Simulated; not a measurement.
BP (4H polytype) was put through the program (plane waves). The starting cell was estimated from covalent radii.

Structure:
```
CELL_PARAMETERS angstrom
3.09697 0.00000 0.00000
-1.54849 2.68206 0.00000
0.00000 0.00000 10.11471
ATOMIC_POSITIONS crystal
B 0.00000 0.00000 0.00000
B 0.33333 0.66667 0.25000
B 0.00000 0.00000 0.50000
B 0.66667 0.33333 0.75000
P 0.00000 0.00000 0.18750
P 0.33333 0.66667 0.43750
P 0.00000 0.00000 0.68750
P 0.66667 0.33333 0.93750
```

Abridged output:
```
Functional definition: PBEsol
Crystal: 8 atoms, lattice volume = 84.015 Å³
Basis set: ecut = 420 eV, 1629 PW (Γ)
Bands: 24, of which v1, the nominal top of the filled ones, is band 16 counted from 1 (15 counted from 0)
Symmetry: 12 space group operations
Space group: P63mc (ITA 186)
k-points: 24 of 162
preconditioner: auto → none  [insulator: Δε(μ)=0.985 eV  σ=0.030 eV  ℏωp=22.9 eV]
SCF 1 converged in 6 iterations: F = -3573.885629 eV  dr2 = 1.15e-8
relax step 1: F+E_penalty+E_count = -3573.88562939 eV  max|allowed force component| = 2.473e-1 eV/Å  Δτ_max = 0.0000 Å  P = +19.020 GPa  Ω = 84.015 Å³
SCF 2 converged in 6 iterations: F = -3574.236011 eV  dr2 = 1.86e-7
relax step 2: F+E_penalty+E_count = -3574.23601140 eV  max|allowed force component| = 1.970e-1 eV/Å  Δτ_max = 0.0077 Å  P = +8.434 GPa  Ω = 88.118 Å³
SCF 3 converged in 6 iterations: F = -3574.333687 eV  dr2 = 1.35e-7
relax step 3: F+E_penalty+E_count = -3574.33368673 eV  max|allowed force component| = 5.204e-2 eV/Å  Δτ_max = 0.0088 Å  P = +0.450 GPa  Ω = 91.950 Å³
SCF 4 converged in 6 iterations: F = -3574.337949 eV  dr2 = 1.22e-9
relax step 4: F+E_penalty+E_count = -3574.33794938 eV  max|allowed force component| = 3.803e-2 eV/Å  Δτ_max = 0.0033 Å  P = -0.042 GPa  Ω = 92.204 Å³
SCF 5 converged in 6 iterations: F = -3574.338416 eV  dr2 = 2.68e-11
relax step 5: F+E_penalty+E_count = -3574.33841648 eV  max|allowed force component| = 7.442e-3 eV/Å  Δτ_max = 0.0009 Å  P = -0.007 GPa  Ω = 92.183 Å³
SCF 6 converged in 6 iterations: F = -3574.350111 eV  dr2 = 2.44e-12
relax step 6: F+E_penalty+E_count = -3574.35011128 eV  max|allowed force component| = 7.557e-3 eV/Å  Δτ_max = 0.0000 Å  P = +0.160 GPa  Ω = 92.183 Å³  (SCF on a basis re-selected at this cell)
SCF 7 converged in 6 iterations: F = -3574.350087 eV  dr2 = 3.57e-11
relax step 7: F+E_penalty+E_count = -3574.35008702 eV  max|allowed force component| = 1.457e-4 eV/Å  Δτ_max = 0.0002 Å  P = +0.003 GPa  Ω = 92.268 Å³
SCF 8 converged in 8 iterations: F = -3574.350183 eV  dr2 = 3.77e-15
relax step 8: F+E_penalty+E_count = -3574.35018314 eV  max|allowed force component| = 1.310e-4 eV/Å  Δτ_max = 0.0000 Å  P = +0.004 GPa  Ω = 92.268 Å³  (SCF on a basis re-selected at this cell)
SCF converged after 8 iterations
Free energy (F): -3574.350183 eV
Fermi energy:    10.127538 eV
--- Per-component energies (eV) ---
  E_band       = 90.611469
  E_kinetic    = 487.931040
  E_local      = -268.326890
  E_nonlocal   = 181.145628
  E_hartree    = 66.924661
  E_xc         = -377.585486
  E_vxc        = -402.495320
  E_paw        = -2518.597174
  E_vpaw       = -41.492312
  E_ewald      = -1146.085192
  E_core_change = 0.243228
--- Forces (eV/Å), atoms counted from 1 ---
  atom   1  B       0.00000      0.00000    -0.00011
  atom   2  B       0.00000      0.00000    -0.00013
  atom   3  B       0.00000      0.00000    -0.00011
  atom   4  B       0.00000      0.00000    -0.00013
  atom   5  P       0.00000      0.00000      0.00013
  atom   6  P       0.00000      0.00000      0.00012
  atom   7  P       0.00000      0.00000      0.00013
  atom   8  P       0.00000      0.00000      0.00012
--- Stress (GPa, compression-positive) ---
        0.003624       0.000000       0.000000
        0.000000       0.003624       0.000000
        0.000000       0.000000       0.003379
  P = ⅓ Tr σ = 0.0035 GPa (0.035 kbar)
--- Relaxed structure (6 steps of the walk, 6 accepted, 2 SCFs on fresh bases) ---
  F+E_penalty+E_count = -3574.35018314 eV   max|allowed force component| = 1.310e-4 eV/Å
  cell:  # Å, volume = 92.2684 Å³
    - [3.187037, 0.000000, 0.000000]
    - [-1.593518, 2.760055, 0.000000]
    - [0.000000, 0.000000, 10.489341]
  atoms:
    - { symbol: B, position: [0.000000, 0.000000, 0.000736] }
    - { symbol: B, position: [0.333333, 0.666667, 0.249388] }
    - { symbol: B, position: [0.000000, 0.000000, 0.500736] }
    - { symbol: B, position: [0.666667, 0.333333, 0.749388] }
    - { symbol: P, position: [0.000000, 0.000000, 0.186933] }
    - { symbol: P, position: [0.333333, 0.666667, 0.437943] }
    - { symbol: P, position: [0.000000, 0.000000, 0.686933] }
    - { symbol: P, position: [0.666667, 0.333333, 0.937943] }
```

Question: Which of these blocks stood in the input: relax, gw, phonons, dielectric, magnetization (spin_orbit)?

Answer: relax. The relax steps with a changing cell volume need the relax block with cell.

Question: Which k mesh was typed?

Answer: 9×9×2, Γ-centred. The answer isn't unique; the calculation gave this one.

Question: How were the bands filled?

Answer: With smearing of width σ = 0.03 eV (Fermi-Dirac in this run).

Command: `dft run input.yaml --threads 4 --pin off --max-ram 4608MiB --backend cpu --events-out ev --progress --plain --runs-dir out`. It took 11 s on 4 threads of Arm Neoverse V1, on a shared host; peak host memory 0.36 GiB.

Note: simulated data, non-magnetic, for a generated structure that need not be the stable one.
